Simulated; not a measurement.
## InAg3: from a trial structure to a relaxed crystal

Method: DFT PBE, scalar-relativistic, plane waves, PAW. Cutoff 420 eV, Γ-centred k mesh, Gaussian smearing, no spin polarisation in the final step.

InAg3 was placed on the Li3N structure type (P6/mmm, No. 191), with In in place of N, Ag in place of Li, at a guessed volume.

```
CELL_PARAMETERS angstrom
4.43976 0.00000 0.00000
-2.21988 3.84495 0.00000
0.00000 0.00000 4.68571
ATOMIC_POSITIONS crystal
In 0.00000 0.00000 0.00000
Ag 0.00000 0.00000 0.50000
Ag 0.33333 0.66667 0.00000
Ag 0.66667 0.33333 0.00000
```

Steps on the 6×6×4 mesh (4 atoms). 8 of 8 steps are shown, and the free energy counts from the last. Trial steps that were taken back and renewals of the plane-wave basis can be among the rows.

```tsv
step	ΔF (meV/atom)	V (Å³/atom)	P (GPa)
1	623.4	20.00	34.53
2	205.2	22.85	14.73
3	47.9	25.45	5.28
4	14.1	28.33	-1.14
5	11.7	27.70	0.10
6	1.8	27.70	0.90
7	0.1	28.15	0.25
8	0.0	28.15	0.25
```

A final relaxation ran on a 12×12×10 mesh. The relaxed crystal, P6/mmm (No. 191):

Space group P6/mmm (No. 191). a = 4.904 Å, b = 4.904 Å, c = 5.421 Å, α = 90.00°, β = 90.00°, γ = 120.00°
```csv
atom,site,symmetry,x,y,z
In,1a,6/mmm,0.0000,0.0000,0.0000
Ag,1b,6/mmm,0.0000,0.0000,0.5000
Ag,2c,-6m2,0.3333,0.6667,0.0000
```

```yaml
Volume_per_atom: 28.23 Å³
Density: 6.45 g/cm³
Energy_over_the_elements: 0.37 eV/atom
Gap_on_the_12×12×10_mesh: 0 eV (a metal)
```

Energies over the elements count from the elements' standard structures at the same level, with no empirical corrections.

The final run used a 12×12×10 mesh on its 4-atom cell and 0.10 eV smearing. For metals, differences of a few meV/atom aren't resolved.

Symmetry constrained the relaxation, so the result can be a saddle point.

Cost: 3 runs of about 2.2 core-minutes in all, on Arm Neoverse V2 (shared hosts).